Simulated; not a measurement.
Level of theory: DFT PBE, scalar-relativistic, plane waves, PAW. Cutoff 420 eV, Γ-centred meshes of about 0.25 Å⁻¹ or finer for metals and 0.3 Å⁻¹ for insulators (2π included), Gaussian smearing. No spin polarisation.

Relaxed structures of Ga2SbN3, with energies over the first row. Coordination counts N atoms around Ga and Sb (those within 1.25 times the shortest such distance or 1.15 times the sum of covalent radii, 1.27 where that leaves under three).

```csv
#,form,sites,V (Å³/atom),coordination,ΔE (meV/atom)
1,Cmc2_1,"Ga 8b; Sb 4a; N 8b, 4a",13.9,"Ga 4, Sb 4",0
2,Cc,"Ga 4a, 4a; Sb 4a; N 4a, 4a, 4a",13.8,"Ga 4, Sb 3",45
3,Imm2,"Ga 4d; Sb 2a; N 2b, 4d",13.8,"Ga 4, Sb 4",93
```

A further structure, relaxed alike:

```
Ga Sb N
1.0
     3.25246    0.00000    0.00000
    -1.62623    2.81671    0.00000
     0.00000    0.00000    9.17393
Ga Sb N
2 1 3
Direct
  0.66667 0.33333 0.32919
  0.33333 0.66667 0.04324
  0.00000 0.00000 0.67994
  0.66667 0.33333 0.55295
  0.33333 0.66667 0.27256
  0.00000 0.00000 0.99212
```

Question: Place it among the others.

Answer: It falls between rows 2 and 3, 71 meV/atom above row 1, with space group P3m1 (No. 156) and 14.0 Å³/atom. Counting N atoms around Ga and Sb, this cell has Ga 4, Sb 3 and row 1 has Ga 4, Sb 4. Ga on its first site is surrounded by 4 N at 1.95–2.05 Å; Ga on its second site has 3 N at 1.94 Å and 1 N at 2.10 Å; Sb has 3 N at 2.21 Å; N on its first site is surrounded by 1 Ga at 2.05 Å and 3 Sb at 2.21 Å; 2 more sites not described.

Even the lowest cell shown lies +0.04 eV/atom against the elements' standard structures at this level. For metals, differences of a few meV/atom aren't resolved. Weakly bound directions are ill-defined at this level, which has no dispersion term (P3m1), and this can change margins and order among such cells. These runs have no spin–orbit coupling, which can matter for Sb. With atoms moved at random, row 1 came back. Row 2, row 3 and the further cell had no clear such test and can be saddle points. Some structure types and database cells were kept out of the candidates from the start, so a known form may be missing.

Wall-clock times, where recorded: PBE cell relaxation (4 runs, 6 to 12 atoms), 81 s to 7.1 min each on one thread; PBE phonon run, 14 min on 3 threads. They ran on Intel Xeon Platinum 8375C (Ice Lake). Launch command of the longest: `dft run input.yaml --threads 3 --pin off --max-ram 7680MiB --backend cpu --events-out ev --progress --plain --runs-dir out`. This isn't a like-for-like benchmark. The hosts were shared, and the program was a development build.
